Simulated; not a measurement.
Computed with DFT PBE, scalar-relativistic, plane waves, PAW, and for the lanthanide a 4f-in-core norm-conserving potential. All cells share a 660 eV cutoff and Γ-centred k meshes spaced about 0.3 Å⁻¹ or finer (0.25 for metals, 2π included). No spin polarisation in the final relaxations.

All energies are static (0 K, no zero-point motion). All come from trial cells, and lower structures may exist.

Question: Which of these relaxed structures of PrBe3Si is the lowest in energy?
A.

```
Pr Be Si
1.0
     3.75409    0.00000    0.00000
     0.00000    2.96202    3.38918
     0.00000   -2.96202    3.38918
Pr Be Si
1 3 1
Cartesian
  1.8770 0.0000 0.2408
  0.0000 -1.0069 2.3791
  0.0000 1.0069 2.3791
  1.8770 0.0000 3.1203
  0.0000 0.0000 4.5040
```

B.

```
Pr Be Si
1.0
    -1.97110    1.97110    4.72924
     1.97110   -1.97110    4.72924
     1.97110    1.97110   -4.72924
Pr Be Si
1 3 1
Direct
  0.02059 0.02059 0.00000
  0.39561 0.39561 0.00000
  0.27639 0.77639 0.50000
  0.77639 0.27639 0.50000
  0.64603 0.64603 0.00000
```

C.

```
Pr Be Si
1.0
    -1.91134    1.91134    4.97261
     1.91134   -1.91134    4.97261
     1.91134    1.91134   -4.97261
Pr Be Si
1 3 1
Cartesian
  0.0000 0.0000 0.0000
  0.0000 0.0000 6.1729
  0.0000 0.0000 3.7723
  0.0000 1.9113 2.4863
  1.9113 0.0000 2.4863
```

Answer: B. It has space group I4mm (No. 107); the next, C, with space group I-4m2 (No. 119), lies 21 meV/atom higher. Counting Be or Pr atoms around Si (for each partner element, those within 1.25 times its shortest distance or 1.15 times the sum of covalent radii, where it is the nearest in units of that sum or under 1.3; a plus sign parts groups by distance over the sum of covalent radii), the lowest has Si 4+6 and the next has Si 8+4.

With atoms moved at random, I4mm came back. Without a clear test, and held by symmetry: I-4m2 and Amm2.

Some candidate types were left out of the draw beforehand, so a known form may be missing.

The lanthanide is trivalent by construction, without f bands, f moments or other valences.

Time and hardware: 6 of the runs behind this (PBE cell relaxation; inputs of 5 atoms) took 32 s to 3.5 min of wall time each (median 2 min), on one thread of Arm Neoverse V1. Launch command: `dft run input.yaml --threads 1 --pin off --max-ram 2816MiB --backend cpu --events-out ev --progress --plain --runs-dir out`. The hosts were shared with other jobs. The program was a development build.
